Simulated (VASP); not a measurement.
# Settings for LiF: optical spectrum of independent particles

LiF, Fm-3m (no. 225), 2 atoms in the cell. PBEsol, independent-particle dielectric function; PAW potentials F, Li_sv (PBE set). VASP 6.6.1.

Wanted: ε at zero frequency, electronic within 1 %; spectrum (imaginary part of ε) within 10 %.

POSCAR:
```
LiF
1.0
    0.0000000000      2.0140000000      2.0140000000
    2.0140000000      0.0000000000      2.0140000000
    2.0140000000      2.0140000000      0.0000000000
F Li
1 1
Direct
    0.5000000000      0.5000000000      0.5000000000
    0.0000000000      0.0000000000      0.0000000000
```

The series start from Bands in all (NBANDS): 15; Plane-wave cutoff (eV): 550; Energy points: 2000; k mesh: 11 × 11 × 11; Precision mode: Accurate; Electronic algorithm: Normal. Each series keeps the choices made before it, and each single choice may use up half of a tolerance. Times cover all steps of a run.

## Bands in all (NBANDS)

| Bands in all (NBANDS) | ε at zero frequency, electronic | Spectrum (imaginary part of ε), largest deviation against the largest value | Time (s) |
|---|---|---|---|
| 8 | 1.804 | 36 % | 6.5 |
| 11 | 1.984 | 2.2 % | 7.2 |
| 15 | 2.046 | 2.3 % | 6.8 |
| 21 | 2.077 | 1.7 % | 7.2 |
| 29 | 2.091 | 2.1 % | 8.4 |
| 45 (reference) | 2.1 | 0 % | 9.1 |

Chosen: 29, the loosest value from which every tighter one stays within half of the tolerance.

## Plane-wave cutoff (eV)

| Plane-wave cutoff (eV) | ε at zero frequency, electronic | Spectrum (imaginary part of ε), largest deviation against the largest value | Time (s) |
|---|---|---|---|
| 300 | 2.018 | 48 % | 3.9 |
| 380 | 2.063 | 26 % | 5.5 |
| 450 | 2.087 | 7.6 % | 5.7 |
| 550 | 2.091 | 0.89 % | 8.4 |
| 680 (reference) | 2.09 | 0 % | 6.7 |

Chosen: 550.

The chosen value ran slower here than the next tighter one.

## Energy points

| Energy points | ε at zero frequency, electronic | Spectrum (imaginary part of ε), largest deviation against the largest value | Time (s) |
|---|---|---|---|
| default | 2.091 | 34 % | 7.0 |
| 1500 | 2.091 | 2.1 % | 7.7 |
| 2000 | 2.091 | 0.66 % | 8.4 |
| 4000 (reference) | 2.091 | 0 % | 7.8 |

Chosen: 1500.

## k mesh

| k mesh | ε at zero frequency, electronic | Spectrum (imaginary part of ε), largest deviation against the largest value |
|---|---|---|
| 5 × 5 × 5 | 2.094 | 123 % |
| 7 × 7 × 7 | 2.091 | 36 % |
| 9 × 9 × 9 | 2.091 | 28 % |
| 11 × 11 × 11 | 2.091 | 26 % |
| 15 × 15 × 15 | 2.091 | 10 % |
| 19 × 19 × 19 | 2.091 | 6.6 % |
| 23 × 23 × 23 | 2.091 | 4.5 % |
| 29 × 29 × 29 (reference) | 2.091 | 0 % |

Chosen: 23 × 23 × 23.

## Precision mode

| Precision mode | ε at zero frequency, electronic | Spectrum (imaginary part of ε), largest deviation against the largest value |
|---|---|---|
| Accurate | 2.091 | 0 % |
| Normal | 2.091 | 0.027 % |
| Single | 2.091 | 0.16 % |

Chosen: Normal; it ran faster than the first row here, though the host's load varied.

## Electronic algorithm

| Electronic algorithm | ε at zero frequency, electronic | Spectrum (imaginary part of ε), largest deviation against the largest value | Time (s) |
|---|---|---|---|
| Normal | 2.091 | 0 % | 9.2 |
| Fast | 2.091 | 0.027 % | 9.1 |

Chosen: Normal; no other choice that stays within half of the tolerance saves 30 % of the time.

## All choices together

| Input | ε at zero frequency, electronic | Spectrum (imaginary part of ε), largest deviation against the largest value |
|---|---|---|
| bands, energy points, smearing and complex shift left to the defaults, ground-state mesh (naive) | 1.915 | 12 % |
| chosen settings | 2.091 | 5 % |
| reference settings throughout | 2.099 | 0 % |

The tolerance is met.

## The input

INCAR.step1:
```
PREC     = Normal         # precision mode
ENCUT    = 550            # plane-wave cutoff, eV
ISMEAR   = 0              # smearing method
SIGMA    = 0.02           # smearing width, eV
EDIFF    = 1E-7           # SCF threshold, eV
LASPH    = True           # aspherical terms in the spheres
KPAR     = 4            
LWAVE    = False          # write WAVECAR
LCHARG   = True           # write CHGCAR
GGA      = PS             # functional
```

INCAR.step2:
```
PREC     = Normal         # precision mode
ENCUT    = 550            # plane-wave cutoff, eV
ISMEAR   = 0              # smearing method
SIGMA    = 0.05           # smearing width, eV
EDIFF    = 1E-6           # SCF threshold, eV
LASPH    = True           # aspherical terms in the spheres
KPAR     = 4            
LWAVE    = False          # write WAVECAR
LCHARG   = False          # write CHGCAR
ICHARG   = 11             # starting density
LOPTICS  = True           # frequency-dependent dielectric function
NBANDS   = 29             # bands
NEDOS    = 1500           # points of the DOS
CSHIFT   = 0.1          
ALGO     = Normal         # electronic algorithm
GGA      = PS             # functional
```

KPOINTS.step1:
```
k-points
0
Gamma
  11 11 11
```

KPOINTS.step2:
```
Automatic mesh
0
Gamma
  23 23 23
  0 0 0
```

Commands (each step's output is kept before the next begins):
```
cat potpaw_PBE.64/F/POTCAR potpaw_PBE.64/Li_sv/POTCAR > POTCAR
cp INCAR.step1 INCAR
cp KPOINTS.step1 KPOINTS
mpirun -np 4 vasp_std > vasp.out
cp INCAR.step2 INCAR
cp KPOINTS.step2 KPOINTS
mpirun -np 4 vasp_std > vasp.out
```

Limits: The pull between electron and hole is left out; the onset follows the functional's gap, which semilocal functionals usually make too small; spectra are compared up to 20 eV.

The chosen input took VASP 6.6.1 9.2 s on 4 cores (Intel Xeon Platinum 8259CL @ 2.50GHz (Skylake/Cascade Lake)), a shared host.

## An input that fails: CSHIFT 1.5

It runs to its end, but against the unchanged starting input it is off by 0.52 % in the ε at zero frequency, electronic, 57 % in the spectrum (imaginary part of ε).

Changes against the starting input:
```
(step 2)
- CSHIFT = 0.1
+ CSHIFT = 1.5
```
